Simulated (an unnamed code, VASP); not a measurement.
This is a calculation of MnO for the unnamed code.

Contents of input.yaml:

```yaml
crystal:
  lattice:
    - [2.96948591, 0.0, 0.0]
    - [-1.48474296, 2.57165023, 0.0]
    - [0.0, 0.0, 2.89807113]
  atoms:
    - { symbol: Mn, position: [0.0, 0.0, 0.0], spin: 4.0 }
    - { symbol: O, position: [0.6666666667, 0.3333333333, 0.5] }
hamiltonian:
  xc: lda
  pseudopotentials: { kind: paw }
magnetization:
  spin_polarized: true
kpoints:
  mp_grid: { grid: [7, 7, 7] }
scf:
  occupations: { method: gaussian, width: 0.05 }
output:
  forces: true
  stress: true
  eigenvalues: true
```

Potentials or basis: unnamed-code PAW.

The run is started by

```sh
$ dft run input.yaml --threads 2 --pin off --max-ram 5632MiB --backend cpu --events-out ev --progress --plain --runs-dir out
```

**Question.** Translate it to VASP 6.6.1. Potentials there: VASP PAW LDA potentials, release 64 (Mn_pv, O).

**Answer.** As run (the cutoff follows the program's own potentials):

File INCAR:

```
PREC = Accurate
ENCUT = 520
EDIFF = 1E-6
ISMEAR = 0
SIGMA = 0.05
LREAL = F
LASPH = T
NELM = 120
ALGO = Normal
ISIF = 2
LWAVE = F
LCHARG = F
ISPIN = 2
MAGMOM = 4 0
LORBIT = 11
LMAXMIX = 4
GGA = CA
NBANDS = 20
```

KPOINTS

```
regular mesh
0
Gamma
  7 7 7
```

The input POSCAR:

```
MnO
1.0
    2.9694859100      0.0000000000      0.0000000000
   -1.4847429600      2.5716502300      0.0000000000
    0.0000000000      0.0000000000      2.8980711300
Mn O
1 1
Direct
    0.0000000000      0.0000000000      0.0000000000
    0.6666666667      0.3333333333      0.5000000000
```

Potentials or basis: VASP PAW LDA potentials, release 64 (Mn_pv, O).

Run with:

```console
$ cat potpaw_LDA.64/Mn_pv/POTCAR potpaw_LDA.64/O/POTCAR > POTCAR
$ mpirun -np 1 vasp_std > vasp.out
```

Both were run:

|  | VASP | unnamed code | unnamed code less VASP |
| --- | --- | --- | --- |
| gap on the k mesh at the Fermi level (eV) | none | none | - |
| pressure (GPa) | -19.3 | -17.4 | +1.87 |
| largest component of the traceless stress (GPa) | 10.98 | 11.43 | +0.449 |
| net moment per atom (μB) | 2.22 | 2.28 | +0.064 |
| size of the moment on the site where the two differ most (μB) | 4.01 | 3.86 | -0.155 |

Site moments also hang on the region over which each program counts them. A gap of «none» marks a metal or a gap that the smearing closes. The two sets of potentials don't hold the same shells in valence.

Caveats: so large a pressure means that the cell lies far from this level's equilibrium, or that cutoff or potentials fall short; a cell with one magnetic atom can't hold antiferromagnetic order, which such compounds often take; semilocal functionals often make such compounds metallic where correlation or magnetic order opens a gap, which also shifts bond lengths; the pressure holds a Pulay correction of +0.8 GPa for the finite cutoff (unnamed code); the PAW data sets come from PBE, with cores solved anew for the run's functional, which leaves a small shift of forces and pressure (unnamed code). With open d or f shells a metallic result of LDA can be an artefact of self-interaction; +U or a hybrid may open a gap.

Run times:

- unnamed code: 2.5 s of wall time on 2 threads of an Arm Neoverse V1, started by `dft run input.yaml --threads 2 --pin off --max-ram 5632MiB --backend cpu --events-out ev --progress --plain --runs-dir out`.

Each run was timed once on a shared host, so it is rough. A time includes anything else that the run computed. The unnamed code was a development build. These times show the scale of the cost.
